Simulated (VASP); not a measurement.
A run of VASP 6.6.1:

INCAR

```
SYSTEM = SnTe
  PREC = Accurate
  ENCUT = 520
  EDIFF = 1E-6
  ISMEAR = 0
  SIGMA = 0.02
  LREAL = .False.
  LASPH = .True.
  NELM = 100
  ALGO = Fast
  ISIF = 2
  LWAVE = .False.
  LCHARG = .True.
  LDIPOL = .True.
  IDIPOL = 3
  DIPOL = 0.5 0.5 0.500
  GGA = PE
  IVDW = 12
  LELF = .True.
  LVHAR = .True.
  LVACPOTAV = .True.
  NBANDS = 28
```

Contents of KPOINTS:

```
regular mesh
0
Gamma
  6 6 1
  0 0 0
```

POSCAR

```
SnTe
1.0
    4.6749589772      0.0000000000      0.0000000000
    0.0000000000      4.5447063525      0.0000000000
    0.0000000000      0.0000000000     30.0000000000
Sn Te
2 2
Direct
    0.0565063789      0.2500000000      0.5455381223
    0.5565063789      0.7500000000      0.4544618777
    0.5034936211      0.7500000000      0.5517689490
    0.0034936211      0.2500000000      0.4482310510
```

Potentials or basis: VASP PAW PBE potentials, release 64 (Sn_d, Te).

Launch:

```sh
$ cat potpaw_PBE.64/Sn_d/POTCAR potpaw_PBE.64/Te/POTCAR > POTCAR
$ mpirun -np 1 vasp_std > vasp.out
```

Hardware: 1 thread of Intel(R) Xeon(R) 6975P-C (Granite Rapids) (shared host).

Question: How long does it take, and how much memory?

Answer: Wall time 5.2 min on 1 thread of Intel(R) Xeon(R) 6975P-C (Granite Rapids), on a shared host, peak memory 0.78 GiB. Counts: scf iterations 24, k points 16.
